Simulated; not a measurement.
BaCu:

```xyz
2
Lattice="0.0000 2.9876 2.9876 2.9876 0.0000 2.9876 2.9876 2.9876 0.0000" Properties=species:S:1:pos:R:3 pbc="T T T"
Ba    0.0000    0.0000    0.0000
Cu    2.9876    2.9876    2.9876
```

The cell was built by a generator and needn't be a form met in nature.

Program: an electronic-structure code. Alike in all runs: potentials or basis built-in PAW; no spin polarisation; cell as given; k mesh 8 × 8 × 8; cutoff (eV) 420; smearing fermi-dirac 0.05 eV.

Order these runs on this cell by their pressure, lowest first.
A. level RPBE; points for each segment of the path 14
B. level LDA; points for each segment of the path 14
C. level PBEsol+U; U Cu d U = 6 eV; hubbard projectors ortho-atomic (the default); double counting fll (the default)
D. level PBE; points for each segment of the path 14

B (6.0 GPa), C (8.6 GPa), D (10.8 GPa), A (12.7 GPa).

Caveats: the PAW data sets come from PBE, with cores solved anew for the run's functional, which leaves a small shift of forces and pressure (some runs); U without spin polarisation on a metal has little footing (some runs); the U is typed as a test and isn't derived for this compound (some runs); the density of states is complete only up to the lowest level of the last band computed (some runs).

Run times: 4 timed runs behind this (inputs of 2 atoms) took 2.7 to 3.7 s of wall time each, on 2 threads of Arm Neoverse V1. For example: PBE band structure, 2.7 s; RPBE band structure, 2.8 s; LDA band structure, 3.7 s. The times give a sense of scale, and aren't a controlled comparison. The hosts were shared, so the times are rough. The program was a development build.
